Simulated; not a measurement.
Input

```yaml
crystal:
  lattice:
    - [-1.8006198752, 1.8006198752, 1.8006198752]
    - [1.8006198752, -1.8006198752, 1.8006198752]
    - [1.8006198752, 1.8006198752, -1.8006198752]
  atoms:
    - { symbol: Zr, position: [0.0, 0.0, 0.0] }
hamiltonian:
  xc: revpbe
  pseudopotentials:
    kind: paw
    paw:
      Zr: "pseudopotentials/Zr.paw"
basis:
  ecutwfc: 420
  fft_grid_basis: typed
kpoints:
  mp_grid: { grid: [20, 20, 20], shift: [0, 0, 0] }
magnetization:
  spin_polarized: false
scf:
  occupations: { method: fermi_dirac, width: 0.1 }
```

Output

```
Engine: dft, x86_64-unknown-linux-gnu
Pseudopotentials: kind: paw
Pseudopotential: Zr, paw, valence charge 12, recommended cutoff 420 eV (normal) 
Functional definition: revPBE
  parameter kappa = 1.245
  parameter beta = 0.06672455060314922
  exchange = pbe_x(kappa = kappa, mu = beta*pi^2/3)
  correlation = pbe_c(beta = beta)
Crystal: 1 atoms, lattice volume = 23.352 Å³
Basis set: ecut = 420 eV, 459 PW (Γ)
Bands: 10, of which v1, the nominal top of the filled ones, is band 6 counted from 1 (5 counted from 0)
Symmetry: 48 space group operations
Space group: Im-3m (ITA 229), of the structure as read, at distance tolerance 2.9e-5 Å
k-points: 256 of 8000
Non-local potential: Zr, projectors of the file, l = 0: 3, l = 1: 2, l = 2: 2, l = 3: 2
PAW form: soft (Blöchl's): semilocal exchange-correlation on the pseudo side does not see the compensation charge
PAW frozen core: Zr, regenerated for the run's functional, and the local potential with it (the file was generated under x = pbe(κ = 0.804, μ = 0.2195149727645171), c = pbe(β = 0.06672455060314922))
PAW one-centre angular grid: Zr, 590 points (default); XC on 64 Gauss nodes
Initial density: superposition of atomic densities (neutral atoms: chi_scale 0, normalization atom), corrected by the library's trained network
Initial wavefunctions: pseudopotential atomic-orbital guess
Functional: x = revpbe(κ = 1.245, μ = 0.2195149727645171), c = pbe(β = 0.06672455060314922)
SCF iter   1: F=—  HF=-4188.639424 eV  |F-HF|=—  |Δ(HF+E_count)|=         —  Δρ=2.52e-3  dr2=9.00e-4  ethr=1.77e-3  ⟨swp⟩=5.0  Hψ=14457  notcnv=0
SCF iter   2: F=—  HF=-4188.638824 eV  |F-HF|=—  |Δ(HF+E_count)|=   6.00e-4  Δρ=9.62e-4  dr2=7.22e-5  ethr=7.50e-6  ⟨swp⟩=1.8  Hψ=4909  notcnv=0
SCF iter   3: F=—  HF=-4188.638856 eV  |F-HF|=—  |Δ(HF+E_count)|=   3.19e-5  Δρ=2.60e-4  dr2=4.56e-6  ethr=6.02e-7  ⟨swp⟩=2.0  Hψ=3059  notcnv=0
iter 4 did not close the SCF: its close was put off for the readings that it lacked (scf_convergence_deferred on its scf_iter line)
SCF iter   4: F=-4188.638861 eV  HF=-4188.638861 eV  |F-HF|=1.24e-7  |Δ(HF+E_count)|=   4.93e-6  Δρ=2.94e-5  dr2=6.10e-8  ethr=3.80e-8  ⟨swp⟩=2.4  Hψ=3563  notcnv=0
iter 5 did not close the SCF: its close was put off for the readings that it lacked (scf_convergence_deferred on its scf_iter line)
SCF iter   5: F=-4188.638861 eV  HF=-4188.638861 eV  |F-HF|=2.70e-10  |Δ(HF+E_count)|=   1.38e-7  Δρ=2.52e-6  dr2=9.35e-10  ethr=5.08e-10  ⟨swp⟩=2.1  Hψ=4051  notcnv=0
SCF iter   6: F=-4188.638861 eV  HF=-4188.638861 eV  |F-HF|=1.82e-12  |Δ(HF+E_count)|=  1.96e-10  Δρ=1.76e-7  dr2=2.69e-12  ethr=7.79e-12  ⟨swp⟩=1.0  Hψ=6745  notcnv=0
SCF 1 converged in 6 iterations: F = -4188.638861 eV  dr2 = 2.69e-12
SCF converged after 6 iterations
Free energy (F): -4188.638861 eV
Harris-Foulkes:  -4188.638861 eV  (|F-HF|=1.82e-12)
Internal energy: -4188.575309 eV  (E = F + TS)
E sigma→0 (E₀):  -4188.607085 eV
Entropy (-TS):   -0.063552 eV (-63.552 meV/atom)
Fermi energy:    13.727207 eV
--- Per-component energies (eV) ---
  E_band       = -96.286985
  E_kinetic    = 332.698782
  E_local      = -628.108862  (includes V_loc(G=0)·N_el)
  E_nonlocal   = 80.237255
  E_hartree    = 194.756999
  E_xc         = -161.549372
  E_vxc        = -190.516029  (∫ρ·V_xc dr)
  E_paw        = -2958.841631  (= ΣΔE_a)
  E_vpaw       = -80.112152  (= ΣTr[D̂ρ^β])
  E_aug_tail   = 0.000025  (compensation charges beyond the density's cutoff)
  E_ewald      = -1047.712624
  E_core_change = -0.055881  (= ΣΔE_core)
  E_smearing   = -0.063552  (= −TS)
  E_closure    = 0.000000  (closes the sum)
  Σ components = -4188.638861   (vs F -4188.638861, Δ=0.00e0)
```

Timing: the run behind this needed 1 s (wall time) on 2 threads of AMD EPYC 9R14 (Zen 4). The host was shared, so the time is rough. The program was a development build.
